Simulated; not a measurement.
Molecular dynamics on a 2×2×1 supercell (16 atoms) of CdO (wurtzite), relaxed with r2SCAN. Forces come from PBE in a plane-wave code: Langevin thermostat and barostat (NPT), 300 K, steps of 1 fs. Computed, non-magnetic; the trajectory is short and the cell small, so nothing here is a converged average. The structure comes from a prototype and may be hypothetical.

```yaml
crystal:
  lattice:
    - [7.3001393015, 0.0, 0.0]
    - [-3.6500696508, 6.3221060863, 0.0]
    - [0.0, 0.0, 5.6349861386]
  atoms:
    - { symbol: Cd, position: [0.1666666667, 0.3333333333, -0.0094810995] }
    - { symbol: Cd, position: [0.3333333333, 0.1666666667, 0.4905189005] }
    - { symbol: O, position: [0.1666666667, 0.3333333333, 0.3844810995] }
    - { symbol: O, position: [0.3333333333, 0.1666666667, 0.8844810995] }
    - { symbol: Cd, position: [0.1666666667, 0.8333333333, -0.0094810995] }
    - { symbol: Cd, position: [0.3333333333, 0.6666666667, 0.4905189005] }
    - { symbol: O, position: [0.1666666667, 0.8333333333, 0.3844810995] }
    - { symbol: O, position: [0.3333333333, 0.6666666667, 0.8844810995] }
    - { symbol: Cd, position: [0.6666666667, 0.3333333333, -0.0094810995] }
    - { symbol: Cd, position: [0.8333333333, 0.1666666667, 0.4905189005] }
    - { symbol: O, position: [0.6666666667, 0.3333333333, 0.3844810995] }
    - { symbol: O, position: [0.8333333333, 0.1666666667, 0.8844810995] }
    - { symbol: Cd, position: [0.6666666667, 0.8333333333, -0.0094810995] }
    - { symbol: Cd, position: [0.8333333333, 0.6666666667, 0.4905189005] }
    - { symbol: O, position: [0.6666666667, 0.8333333333, 0.3844810995] }
    - { symbol: O, position: [0.8333333333, 0.6666666667, 0.8844810995] }
kpoints:
  mp_grid: { grid: [3, 3, 2] }
hamiltonian:
  xc: pbe
scf:
  occupations: { method: fermi_dirac, width: 0.026 }
md:
  ensemble: npt_langevin
  temperature: 300
  timestep: 1.0
  n_steps: 40
  initial_velocities: maxwell_boltzmann
  seed: 7634
```

Command: `dft run input.yaml --threads 4 --pin off --max-ram 3686MiB --backend cpu --events-out ev --progress --plain --runs-dir out`. It ended after 7.6 min on 4 threads of Arm Neoverse N1, on a shared host, load about 0.9 per core; peak host memory 1.2 GiB.

```tsv
step	t (fs)	T (K)	free energy F from step 0 (meV/atom)	kinetic energy (meV/atom)	pressure (GPa)	volume (Å³/atom)	largest force (eV/Å)
0	0	281	0.0	36.4	3.90	16.25	0.01
1	1	297	0.1	38.4	3.91	16.26	0.08
2	2	288	0.3	37.2	3.87	16.26	0.18
3	3	283	0.5	36.6	3.80	16.27	0.28
4	4	278	0.8	36.0	3.69	16.29	0.37
5	5	253	1.2	32.7	3.54	16.31	0.47
6	6	256	1.7	33.1	3.39	16.34	0.56
7	7	254	2.1	32.8	3.19	16.37	0.65
8	8	243	2.6	31.4	2.93	16.42	0.73
9	9	230	3.0	29.8	2.61	16.47	0.82
10	10	230	3.5	29.7	2.27	16.53	0.89
11	11	215	4.0	27.8	1.89	16.60	0.94
12	12	199	4.6	25.7	1.49	16.67	0.98
13	13	187	5.3	24.2	1.06	16.74	1.02
14	14	180	6.1	23.3	0.64	16.82	1.05
15	15	179	7.1	23.1	0.24	16.90	1.08
16	16	145	8.2	18.7	-0.18	16.97	1.10
17	17	170	9.3	22.0	-0.54	17.05	1.11
18	18	162	10.6	21.0	-0.88	17.12	1.11
19	19	154	11.8	19.9	-1.18	17.18	1.11
20	20	140	12.7	18.1	-1.45	17.23	1.09
21	21	143	13.6	18.5	-1.70	17.29	1.07
22	22	146	14.3	18.9	-1.94	17.33	1.04
23	23	147	14.8	18.9	-2.13	17.38	1.01
24	24	145	15.1	18.7	-2.30	17.41	0.97
25	25	154	15.2	19.9	-2.43	17.44	0.93
26	26	151	15.2	19.5	-2.55	17.46	0.89
27	27	159	15.2	20.5	-2.63	17.47	0.88
28	28	164	14.8	21.1	-2.68	17.48	0.86
29	29	163	14.3	21.1	-2.70	17.48	0.83
30	30	154	13.6	19.9	-2.70	17.48	0.79
31	31	177	12.8	22.9	-2.67	17.47	0.75
32	32	198	11.9	25.6	-2.60	17.46	0.69
33	33	194	11.0	25.1	-2.52	17.43	0.67
34	34	193	10.0	24.9	-2.39	17.40	0.69
35	35	205	9.0	26.5	-2.22	17.36	0.70
36	36	206	8.2	26.7	-2.03	17.32	0.71
37	37	203	7.4	26.2	-1.81	17.27	0.73
```

The temperature starts at 281 K, is lowest at step 20 (140 K, 20 fs) and ends at 203 K. The thermostat hasn't had time to restore it. The atoms start on their lattice sites with kinetic energy alone, so much of it first passes into potential energy. The job's limit cut the run after 37 of 40 steps.

Positions (Å) and forces (eV/Å) at step 37:
```
cell (Å): 7.449 0.000 0.000; -3.725 6.451 0.000; 0.000 0.000 5.750
Cd  -0.038   2.158   0.066     0.318  -0.191  -0.634
Cd   1.859   1.078   2.805     0.137   0.376   0.296
O   -0.060   2.120   2.260     0.462   0.208  -0.059
O    1.928   1.126   5.089    -0.488  -0.188   0.067
Cd  -1.830   5.391  -0.062    -0.084   0.185  -0.060
Cd  -0.029   4.300   2.713     0.140   0.031   0.423
O   -1.883   5.420   2.244     0.151  -0.158  -0.415
O   -0.025   4.248   5.001    -0.059   0.102   0.171
Cd   3.753   2.178  -0.059     0.060   0.156   0.199
Cd   5.581   1.118   2.900    -0.391  -0.441  -0.215
O    3.734   2.173   2.251    -0.106   0.175  -0.213
O    5.604   1.072   5.098    -0.064  -0.123   0.253
Cd   1.808   5.321  -0.078     0.092   0.243  -0.026
Cd   3.735   4.373   2.830    -0.364  -0.303  -0.056
O    1.827   5.382   2.163     0.081   0.092   0.159
O    3.725   4.362   5.074     0.115  -0.164   0.108
```
